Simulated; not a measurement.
All numbers below come from DFT PBE, scalar-relativistic, plane waves, PAW. Cutoff 420 eV, Γ-centred meshes of about 0.25 Å⁻¹ or finer for metals and 0.3 Å⁻¹ for insulators (2π included), Gaussian smearing. No spin polarisation.

Temperature and zero-point effects are left out.

Two forms of Sc2F3 were relaxed alike.

1. Space group Cmmm (No. 65), orthorhombic, a = 6.168 Å, b = 6.564 Å, c = 4.066 Å. Sc has 2 F at 2.03 Å, 2 F at 2.25 Å and 2 Sc at 3.08 Å; around F on a site of symmetry 2/m lie 2 Sc at 2.03 Å; F on a site of symmetry mmm has 4 Sc at 2.25 Å.

2. Space group P4_2/n (No. 86), tetragonal, a = 3.811 Å, c = 10.565 Å. Sc has 4 F at 2.07–2.19 Å; F on a site of symmetry -1 has 2 Sc at 2.07 Å; around F on a site of symmetry -4 lie 4 Sc at 2.19 Å.

Problem. Which would you expect to be lower, and how large is the difference?

Solution. Cell 1 is lower, by 29 meV/atom. Cell 1 has space group Cmmm (No. 65), 16.5 Å³/atom and no gap on its mesh; cell 2 has space group P4_2/n (No. 86), 15.3 Å³/atom and no gap. Counting F atoms around Sc (those within 1.25 times the shortest such distance or 1.15 times the sum of covalent radii; a plus sign parts nearer from farther groups), cell 1 has Sc 2+2 and cell 2 has Sc 4. The lower one is the more open, so pressure narrows the difference. Both come from trial cells of a structure search, whose lowest cell (C2/m, 14.6 Å³/atom) lies 259 meV/atom below the lower of the two.

The k mesh leaves some 4 meV/atom of noise in the energy of each metallic cell. In Cmmm an odd number of electrons in the primitive cell allows no gap without spin; a larger cell or a magnetic state could open one. A magnetic state wasn't ruled out in cells without spin, among them P4_2/n. Trial moments fell under 0.15 μB along the way in Cmmm; another start might hold them. Cells relaxed within their symmetry can be saddle points. Some structure types and database cells were kept out of the candidates from the start, so a known form may be missing.

Wall times with 5 to 10 atoms in the input, where recorded: PBE single point (4 runs), 12 to 29 s each; PBE cell relaxation (3 runs), 80 s to 3.6 min each. They ran on one thread of Arm Neoverse V2. Launch command: `dft run input.yaml --threads 1 --pin off --max-ram 2560MiB --backend cpu --events-out ev --progress --plain --runs-dir out`. Each time covers all that its run computed. The hosts were shared with other jobs. The program was a development build.
